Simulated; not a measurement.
# RhO2: reading a single point

```yaml
crystal:
  lattice:
    - [4.52316, 0.00000, 0.00000]
    - [0.00000, 4.52316, 0.00000]
    - [0.00000, 0.00000, 2.97331]
  atoms:
    - { symbol: Rh, position: [0.00000, 0.00000, 0.00000] }
    - { symbol: Rh, position: [0.50000, 0.50000, 0.50000] }
    - { symbol: O, position: [0.30400, 0.30400, 0.00000] }
    - { symbol: O, position: [0.69600, 0.69600, 0.00000] }
    - { symbol: O, position: [0.80400, 0.19600, 0.50000] }
    - { symbol: O, position: [0.19600, 0.80400, 0.50000] }
```

Level: PBE, with U_eff = 1.57 eV on Rh d (all-electron-ortho-atomic projectors), collinear spin; 420 eV; 5×5×8 Γ-centred mesh; fermi-dirac occupations (width 0.0144 eV); the program, fixed geometry.

The state carries no moments; the state need not be the lowest.

Q: What does the stress say?

A: The pressure is 15.1 GPa (compression positive), so with the atoms held at these fractions the cell would first expand. The principal stresses 9.8, 9.8, 25.8 GPa differ, so its shape would change too.

Q: Describe some of the short contacts.

A: Rh–O at 1.94 Å: least valence density 0.89 e/Å³ and ELF 0.23 there. Both are smooth PAW fields, read partly inside the augmentation spheres.

Q: Which element gives electrons and which takes them?

A: Bader charges in e: Rh +1.62, O -0.81. In the mean Rh gives up most and O takes most.

Q: Which atom feels the largest force, and which way?

A: The largest is on O3 (and as large on other atoms): 0.19 eV/Å, components (-0.13, -0.13, 0.00). It makes 0° with the line to a nearest neighbour, Rh1 at 1.94 Å, pointing towards it.

Q: What happens at the Fermi level?

A: It is a metal, with about 3.9 states/eV a cell as the mean within 0.25 eV of the Fermi level, mostly O p (53 %) and Rh d (45 %).

Origin: a known structure type with other elements, at an estimated volume, so it need not be a known compound. Caveats: atoms or cell far from equilibrium.

The run behind this (6 atoms in its input) took 71 s (wall time) on one thread of Intel Xeon Platinum 8488C (Sapphire Rapids). The command was `dft run input.yaml --threads 1 --pin off --max-ram 2560MiB --backend cpu --events-out ev --progress --plain --runs-dir out`. The host was shared, and the program was a development build.
